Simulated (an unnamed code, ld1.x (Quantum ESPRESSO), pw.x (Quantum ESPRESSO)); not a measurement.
# Si (Z = 14): does the RRKJ potential hold in the solid?

* Element: Si
* Generator: ld1.x (Quantum ESPRESSO) 7.5
* Type: norm-conserving RRKJ (Kleinman–Bylander form)
* Functional: LDA (PW92)
* Relativity: scalar-relativistic
* Frozen core: [Ne]
* Valence charge: 4
* Reference configuration: 3s2 3p2
* Partial waves: 3p (bound): rc 1.85 bohr; 3d channel at 0.45 Ry: rc 2.15 bohr; 3s (bound): rc 2.00 bohr
* Local potential: the s channel
* Core correction: Bessel-smoothed model core inside 1.80 bohr

Atomic tests: cutoffs needed: 18 Ry and 35 Ry (the cutoffs (Ry, on a coarse ladder) from which the occupation-weighted sum of valence levels, in a spherical-Bessel basis at the reference potential, stays within 10 and 1 mRy of its value at 400 Ry); ghost test: no extra level below or beside the all-electron valence levels (p, d, s, f tested) (spherical-Bessel basis up to 400 Ry, 20 bohr box); largest excitation error: +117 meV (all-electron minus pseudo) for 3s1 3p0, out of 7 test configurations.

Crystal test: sc Si in pw.x 7.5, no spin, 13³ k-points, Fermi–Dirac smearing 0.01 Ry, cutoffs 50/200 Ry. The reference is all-electron LAPW (unnamed code) with the same functional, mesh and smearing; V0 and B0 come from Birch–Murnaghan fits to the pressures at five volumes. Errors are pseudo minus all-electron; Δ is the rms difference of the E(V) curves that follow from these fits, minima aligned, over ±6 % about the mean V0. Mesh and smearing are coarse, so the numbers serve the comparison and aren't converged zero-temperature values; the lattice is a test structure that the element need not adopt.

All-electron: a0 = 2.505 Å (V0 = 15.72 Å³/atom), B0 = 108.0 GPa.

Q: How far does the potential miss the all-electron equation of state?

A: mean pressure error (GPa): -0.80; a0 (Å): 2.499; a0 error (%): -0.25; B0 error (%): +0.3; Δ (meV/atom): 2.8.

```csv
V (Å³/atom),P all-electron (GPa),P pseudo (GPa)
14.919,6.32,5.35
15.311,3.01,2.13
15.704,0.11,-0.69
16.097,-2.43,-3.16
16.489,-4.66,-5.32
```

Q: At the middle volume, how do free energy and pressure move when the wave cutoff is lowered (ecutrho kept at four times it)?

A:

```json
{"cutoff (Ry)": "22", "shift of F (meV/atom)": "+87.6", "shift of P (GPa)": "-1.53"}
{"cutoff (Ry)": "30", "shift of F (meV/atom)": "+17.9", "shift of P (GPa)": "-0.88"}
{"cutoff (Ry)": "40", "shift of F (meV/atom)": "+0.9", "shift of P (GPa)": "-0.02"}
```

The run at the middle volume (84 k-points, 5 iterations) took about 3.8 s on one core of a shared host (Neoverse-V2, 96 threads, 742 GiB, load 75).
